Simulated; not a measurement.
**How an unstable Ta3Ga structure lowers its energy**

All numbers below come from an electronic-structure code, DFT PBE, scalar-relativistic, plane waves, PAW. All cells share a 420 eV cutoff and Γ-centred k meshes spaced at most 0.3 Å⁻¹ (0.19 for metals, 2π included).

The start was the Cu3Au (L1_2) type (Pm-3m, No. 221), relaxed within its symmetry. A cell of 8 atoms (2 times the primitive one) was then disturbed at random, relaxed without symmetry and relaxed once more on a fine mesh. The k mesh leaves about 4 meV/atom of noise in metals. Spin–orbit coupling is left out.

Before:

Space group Pm-3m (No. 221). a = 4.119 Å, b = 4.119 Å, c = 4.119 Å, α = 90.00°, β = 90.00°, γ = 90.00°
```tsv
atom	site	symmetry	x	y	z
Ta	3c	4/mm.m	0.0000	0.5000	0.5000
Ga	1a	m-3m	0.0000	0.0000	0.0000
```

After:

```cif
data_structure
_symmetry_space_group_name_H-M 'P4/mmm'
_symmetry_Int_Tables_number 123
_cell_length_a 4.4262
_cell_length_b 4.4262
_cell_length_c 3.5517
_cell_angle_alpha 90.000
_cell_angle_beta 90.000
_cell_angle_gamma 90.000
_cell_volume 69.58
loop_
_atom_site_label
_atom_site_type_symbol
_atom_site_symmetry_multiplicity
_atom_site_Wyckoff_symbol
_atom_site_fract_x
_atom_site_fract_y
_atom_site_fract_z
_atom_site_occupancy
Ta1 Ta 2 e 0.00000 0.50000 0.50000 1
Ta2 Ta 1 a 0.00000 0.00000 0.00000 1
Ga1 Ga 1 c 0.50000 0.50000 0.00000 1
```

Question: Is this a distortion of the same structure or a reconstruction, and what lowers the energy?

Answer: A distortion: the Ta–Ga network is kept, and Pm-3m (No. 221) becomes P4/mmm (No. 123). Every pair keeps its number of contacts, so the gain comes from tilts, shifts or shear.

Question: What does it gain?

Answer: 84 meV/atom, with the volume going from 17.47 to 17.40 Å³/atom. Against the elements the energy goes from -0.03 to -0.12 eV/atom.

Cost: 4 runs of about 14 core-minutes in all, on Intel Xeon Platinum 8259CL (Skylake/Cascade Lake) (shared hosts).